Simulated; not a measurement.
**TaS2: what a guessed cell relaxes into**

Aim: relax a trial structure of TaS2 and see where it ends.

Program: an electronic-structure code. Level of theory: DFT PBE, scalar-relativistic, plane waves, PAW. These are calculated values, not measurements.

### 1 The structure to begin with

It takes space group P6/mmm (No. 191, hexagonal). Conventional cell: a = 4.630 Å, b = 4.630 Å, c = 3.351 Å, α = 90.00°, β = 90.00°, γ = 120.00°. Around Ta (site symmetry 6/mmm) lie 12 S at 3.15 Å and 2 Ta at 3.35 Å. S (site symmetry -6m2) is surrounded by 3 S at 2.67 Å and 6 Ta at 3.15 Å.

As a file:

```
Ta S
1.0
     4.63048    0.00000    0.00000
    -2.31524    4.01011    0.00000
     0.00000    0.00000    3.35056
Ta S
1 2
Direct
  0.00000 0.00000 0.00000
  0.33333 0.66667 0.50000
  0.66667 0.33333 0.50000
```

A structure generator made this guess: species swapped into a database cell of CaHg2 (P6/mmm, No. 191), with Ta on the Ca sites and S on the Hg sites. Lengths come from tabulated atomic sizes and are only a guess.

### 2 The guess as it stands, on a coarse mesh

Input file input.yaml:

```yaml
crystal:
  lattice:
    - [4.63047691, 0.0, 0.0]
    - [-2.31523846, 4.01011064, 0.0]
    - [0.0, 0.0, 3.35056016]
  atoms:
    - { symbol: Ta, position: [0.0, 0.0, 0.0] }
    - { symbol: S, position: [0.33333333, 0.66666667, 0.5] }
    - { symbol: S, position: [0.66666667, 0.33333333, 0.5] }
basis:
  ecutwfc: 420
kpoints:
  mp_grid: { grid: [6, 6, 6] }
hamiltonian:
  xc: pbe
scf:
  occupations: { method: gaussian, width: 0.1 }
  lower_state_search: "off"
output:
  forces: true
  stress: true
  eigenvalues: true
```

Command:

```sh
> dft run input.yaml --threads 1 --pin off --max-ram 2560MiB --backend cpu --events-out ev --progress --plain --runs-dir out
```

The session goes on with these runs: spin check on a coarse mesh; rough relaxation on the coarse mesh; final relaxation.

**Question.** What will these runs give? Wanted: conventional cell; volume; energy over the elements; gap on the mesh.

**Answer**, as computed:

| quantity | value |
| --- | --- |
| symmetry at the end (tolerance 0.05 Å) | space group P6/mmm (No. 191) |
| conventional cell | a = 4.296 Å, b = 4.296 Å, c = 2.928 Å, α = 90.00°, β = 90.00°, γ = 120.00° |
| volume | 15.60 Å³/atom |
| energy over the elements | +0.46 eV/atom |
| gap on the mesh | none (metal) |

In words: The space group P6/mmm (No. 191) is kept, and the volume per atom shrinks by 24.8 % from the first guess. The formation energy is positive, so the separate elements lie lower. No finished test with a distortion of lower symmetry is shown, so the end may be a saddle point. Spin-orbit coupling is left out for Ta. A spin-polarised run here lost its starting moments, which speaks against magnetism, though one start doesn't rule it out. Other magnetic orders were not searched.

Wall-clock times with 3 atoms in the input, where recorded: PBE single point (3 runs), 1 to 4.1 s each; PBE cell relaxation (2 runs), 6.7 to 22 s each. They ran on one thread of Intel Xeon 6975P-C (Granite Rapids). The times give a sense of scale, and aren't a controlled comparison. The hosts were shared with other jobs. The program was a development build.
